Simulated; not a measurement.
The calculation used an electronic-structure code, DFT PBE, scalar-relativistic, plane waves, PAW. Settings: cutoff 420 eV, Γ-centred meshes spaced at most about 0.3 Å⁻¹ (2π included), Gaussian smearing. No spin polarisation in the final relaxations.

These are static total energies at zero pressure. All come from trial cells, and lower structures may exist.

Question: Order these relaxed structures of AlB2N3 by energy, lowest first, with the energy over the lowest of them.
1. Space group Cm (No. 8), monoclinic, a = 4.641 Å, b = 7.935 Å, c = 3.237 Å, β = 113.2°. Al is surrounded by 4 N at 1.84–1.99 Å; B has 3 N at 1.44–1.52 Å; around N on a site of symmetry 1 lie 2 B at 1.44–1.45 Å and 1 Al at 1.84 Å; N on a site of symmetry m has 2 B at 1.52 Å and 2 Al at 1.93–1.99 Å.
2. Space group P3m1 (No. 156), trigonal, a = 2.763 Å, c = 6.805 Å. Al is surrounded by 3 N at 1.78 Å and 1 N at 1.89 Å; B on its first site is surrounded by 1 N at 1.54 Å and 3 N at 1.68 Å; B on its second site has 1 N at 1.53 Å and 3 N at 1.68 Å; N on its first site is surrounded by 3 B at 1.68 Å and 1 Al at 1.89 Å; 2 more sites not described.
3. Space group P3m1 (No. 156), trigonal, a = 2.710 Å, c = 10.071 Å. Around Al lie 3 N at 1.66 Å; around B on its first site lie 3 N at 1.57 Å; B on its second site is surrounded by 3 N at 1.56 Å; N on its first site is surrounded by 3 Al at 1.66 Å; 2 more sites not described.
4. Space group Fmm2 (No. 42), orthorhombic, a = 7.260 Å, b = 8.149 Å, c = 4.700 Å. Around Al lie 3 N at 1.79–1.80 Å; B is surrounded by 3 N at 1.46–1.47 Å; N on a site of symmetry mm2 is surrounded by 2 B at 1.47 Å and 1 Al at 1.80 Å; N on a site of symmetry m is surrounded by 2 B at 1.46 Å and 1 Al at 1.79 Å.

Answer: 1 (0 meV/atom), 4 (82 meV/atom), 2 (191 meV/atom), 3 (590 meV/atom). Forms: 1 Cm; 4 Fmm2; 2 Al and B ordered on zinc blende sites, P3m1; 3 P3m1. Counting N atoms around Al and B (those within 1.25 times the shortest such distance or 1.15 times the sum of covalent radii; a plus sign parts nearer from farther groups; a slash parts the counts of unlike sites): cell 1 has Al 4, B 3; cell 4 has Al 3, B 3; cell 2 has Al 4, B 1+3/4; cell 3 has Al 3, B 3.

No dispersion correction is applied, so the spacing and binding between layers, chains or molecules are poorly described (Fmm2, P3m1 at 10.7 Å³/atom), and this can change margins and order among such cells. Cells relaxed within their symmetry can be saddle points. Some structure types and database cells were kept out of the candidates from the start, so a known form may be missing.

Cost: 4 of the runs behind this (PBE cell relaxation; inputs of 6 atoms) needed 11 to 59 s of wall time each, on one thread of Arm Neoverse V2. Launch command: `dft run input.yaml --threads 1 --pin off --max-ram 2560MiB --backend cpu --events-out ev --progress --plain --runs-dir out`. The hosts were shared, and the program was a development build.
